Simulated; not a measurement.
# AuI: reading a single point

```
I Au
1.0
     4.24510    0.00000    0.00000
     0.00000    4.24510    0.00000
     0.00000    0.00000    4.24510
I Au
1 1
Direct
  0.50000 0.50000 0.50000
  0.00000 0.00000 0.00000
```

Level: r2SCAN, no spin polarisation; 500 eV; 8×8×8 Γ-centred mesh; fermi-dirac occupations (width 0.1 eV); the program, fixed geometry.

**Contacts.** I–Au at 3.68 Å: least valence density 0.08 e/Å³ and ELF 0.08 there. I–I at 4.25 Å: least valence density 0.04 e/Å³ and ELF 0.03 there, so no covalent bond. Au–Au at 4.25 Å: least valence density 0.02 e/Å³ and ELF 0.03 there, so no covalent bond. Both are smooth PAW fields, read partly inside the augmentation spheres.
**Electronic structure.** It is a metal, with about 0.36 states/eV a cell as the mean within 0.25 eV of the Fermi level, mostly I p (65 %) and Au s (23 %).
**Stress.** The pressure is -6.2 GPa (compression positive), so with the atoms held at these fractions the cell would first shrink.
**Charges.** Bader charges in e: Au +0.30, I -0.30. In the mean Au gives up most and I takes most.
**Formation energy.** 0.95 eV an atom against the elements' usual phases (free molecules for gases, crystals otherwise, with no correction for O₂ or N₂), so at this geometry it isn't bound against them. Relaxing would lower it.

Origin: a known structure type with other elements, at an estimated volume, so it need not be a known compound.

Time and hardware: the run behind this (2 atoms in its input) took 14 s of wall time on one thread (processor not recorded). The program was a development build.
